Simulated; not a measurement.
All numbers below come from an electronic-structure code, DFT PBE, scalar-relativistic, plane waves, PAW. Settings: cutoff 420 eV, Γ-centred meshes spaced at most about 0.3 Å⁻¹, and about 0.25 Å⁻¹ or finer for metals (2π included), Gaussian smearing. No spin polarisation.

Each guess is relaxed in cell and atoms at zero pressure, on a coarse mesh first where it starts far from rest and then on a converged one. The steps can't lower the symmetry of the start, but it can rise. Energies are static (0 K, no zero-point motion).

Two unrelaxed guesses for In2GaN3:

A.

Space group P6_3mc (No. 186). a = 3.631 Å, b = 3.631 Å, c = 17.588 Å, α = 90.00°, β = 90.00°, γ = 120.00°
```tsv
atom	site	symmetry	x	y	z
In	2b	3m.	0.6667	0.3333	0.5002
In	2b	3m.	0.6667	0.3333	0.8335
Ga	2b	3m.	0.6667	0.3333	0.1668
N	2b	3m.	0.6667	0.3333	0.2932
N	2b	3m.	0.6667	0.3333	0.6265
N	2b	3m.	0.6667	0.3333	0.9598
```

B.

Space group I-4m2 (No. 119). a = 3.617 Å, b = 3.617 Å, c = 15.348 Å, α = 90.00°, β = 90.00°, γ = 90.00°
```json
{"atom": "In", "site": "4e", "symmetry": "2mm.", "x": "0.5000", "y": "0.5000", "z": "0.1667"}
{"atom": "Ga", "site": "2a", "symmetry": "-4m2", "x": "0.0000", "y": "0.0000", "z": "0.0000"}
{"atom": "N", "site": "2c", "symmetry": "-4m2", "x": "0.0000", "y": "0.5000", "z": "0.2500"}
{"atom": "N", "site": "4f", "symmetry": "2mm.", "x": "0.5000", "y": "0.0000", "z": "0.4167"}
```

Problem. Where do they end, and which end is lower?

Solution. B ends lower, by 15 meV/atom. A: P6_3mc at 16.7 Å³/atom → P6_3mc at 14.6 Å³/atom; B: I-4m2 at 16.7 Å³/atom → I-4m2 at 14.5 Å³/atom. Counting N atoms around Ga and In (those within 1.25 times the shortest such distance or 1.15 times the sum of covalent radii), the end of A and the end of B both have In 4, Ga 4. End of A. Conventional cell: a = 3.459 Å, c = 16.934 Å. In on its first site is surrounded by 4 N at 2.15–2.20 Å; Ga is surrounded by 1 N at 1.95 Å and 3 N at 2.08 Å; N on its first site has 1 Ga at 1.95 Å and 3 In at 2.14 Å; 3 more sites not described. End of B. Conventional cell: a = 3.439 Å, c = 14.749 Å. In has 4 N at 2.17 Å; Ga has 4 N at 2.01 Å; N on a site of symmetry -4m2 is surrounded by 4 In at 2.17 Å; 1 more site not described.

Ends held by symmetry can be saddle points. For metals, differences of a few meV/atom aren't resolved.
